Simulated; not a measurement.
**Relaxing TiAl**

All numbers below come from DFT PBE, scalar-relativistic, plane waves, PAW. Cutoff 420 eV, Γ-centred k mesh, Gaussian smearing, no spin polarisation in the final step.

A relaxed cell is given with its space group left out.

```xyz
8
Lattice="6.7991 0.0000 0.0000 0.0000 3.8427 0.0000 0.0000 0.0000 5.2869" Properties=species:S:1:pos:R:3 pbc="T T T"
Ti    1.2066    0.9607    0.6850
Ti    5.5924    2.8820    4.6020
Ti    2.1929    2.8820    3.3284
Ti    4.6062    0.9607    1.9585
Al    0.2858    0.9607    3.4320
Al    6.5133    2.8820    1.8549
Al    3.1137    2.8820    0.7885
Al    3.6853    0.9607    4.4984
```

Formation energies are uncorrected and refer to the elements' standard structures at the same level.

**Question.** What space group does it have?

**Answer.** Pnma (No. 62). Conventional cell: a = 6.799 Å, b = 3.843 Å, c = 5.287 Å. Ti has 5 Al at 2.70–2.71 Å and 2 Al at 2.88–2.90 Å; Al has 2 Al at 2.55 Å, 5 Ti at 2.70–2.71 Å and 2 Ti at 2.88–2.90 Å.

**Question.** How far does it lie from the elements in energy?

**Answer.** -0.21 eV/atom.

**Question.** Is it a metal?

**Answer.** Yes, bands cross the Fermi level on the 6×10×8 mesh.

The final run used a 6×10×8 mesh on its 8-atom cell and 0.10 eV smearing. The k mesh leaves about 4 meV/atom of noise in metals. The cell came from a trial start, so TiAl may not exist in this structure.

Cost: 5 timed runs behind this took 1.9 to 89 s of wall time each (median 5.6 s), on 1 to 4 threads (processor not recorded). Of these: PBE single point, 5 s on one thread; PBE cell relaxation (2 runs), 39 to 89 s each on one thread. Each time covers all that its run computed. The program was a development build.
